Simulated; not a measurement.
**17O NMR of the central transition in Si₂N₂O under strain**

Cell: a diffraction structure from the COD, relaxed with PBE at fixed cell and then changed (z compressed by 3 %, ions relaxed).

```xyz
10
Lattice="4.4345 -2.7465 0.0000 4.4345 2.7465 0.0000 0.0000 0.0000 4.7035" Properties=species:S:1:pos:R:3 pbc="T T T"
Si    1.5390    0.8552    1.2945
Si    7.3300   -0.8552    3.6463
Si    7.3300    0.8552    1.2945
Si    1.5390   -0.8552    3.6463
N     1.8555    0.6995    2.9668
N     7.0135   -0.6995    0.6150
N     7.0135    0.6995    2.9668
N     1.8555   -0.6995    0.6150
O     4.4345   -1.4615    0.9597
O     4.4345    1.4615    3.3114
```

Atoms are numbered from 1 in the order listed; like atoms form one site, named after its first atom.

Computed with an electronic-structure code: DFT, PBE, plane waves and PAW, scalar-relativistic, 420 eV cutoff, Γ-centred 7×7×6 k-points, Fermi–Dirac smearing 0.02 eV.

17O has I = 5/2 and Q = -25.58 mb (Pyykkö 2018); at 11.7 T its Larmor frequency is ν₀ = 67.6 MHz. Only the quadrupole interaction is simulated: positions count from each site's isotropic chemical shift, and J coupling is left out, as are shift anisotropy and dipolar coupling, which fast spinning averages.

Simulated pattern of one O site (fast magic-angle spinning, Gaussian broadening 0.1 kHz):

(offset (kHz), height): (-6.558, 0), (-6.398, 0), (-6.237, 4), (-6.077, 6), (-5.916, 6), (-5.756, 6), (-5.596, 6), (-5.435, 6), (-5.275, 7), (-5.114, 7), (-4.954, 7), (-4.794, 7), (-4.633, 7), (-4.473, 8), (-4.312, 8), (-4.152, 27), (-3.992, 52), (-3.831, 72), (-3.671, 84), (-3.510, 61), (-3.350, 52), (-3.190, 48), (-3.029, 46), (-2.869, 44), (-2.708, 44), (-2.548, 44), (-2.388, 44), (-2.227, 45), (-2.067, 46), (-1.906, 48), (-1.746, 52), (-1.586, 56), (-1.425, 65), (-1.265, 85), (-1.104, 100), (-0.944, 73), (-0.784, 61), (-0.623, 16), (-0.463, 0), (-0.302, 0)

(1) Which |C_Q| and η does the pattern imply?

Answers

(1) The pattern spans 5.60 kHz before broadening and its centre of gravity is at -2.52 kHz, which fixes P_Q; the places of the horns and steps fix η. That gives P_Q = 5.32 MHz, |C_Q| = 5.30 MHz and η = 0.14. The sign of C_Q can't be read from the pattern.

At O V_zz runs parallel to the line that joins its two neighbours (within 1°).

At this changed cell the PBE pressure is 8 GPa.

Timing: the run behind this (10 atoms in its input) took 24 s (wall time) on 4 threads of Intel Xeon Platinum 8488C (Sapphire Rapids), with a peak memory of 0.59 GiB. Launch command: `dft run input.yaml --threads 4 --pin off --max-ram 8192MiB --backend cpu --events-out ev --progress --plain --runs-dir out`. The host was shared with other jobs. The program was a development build.
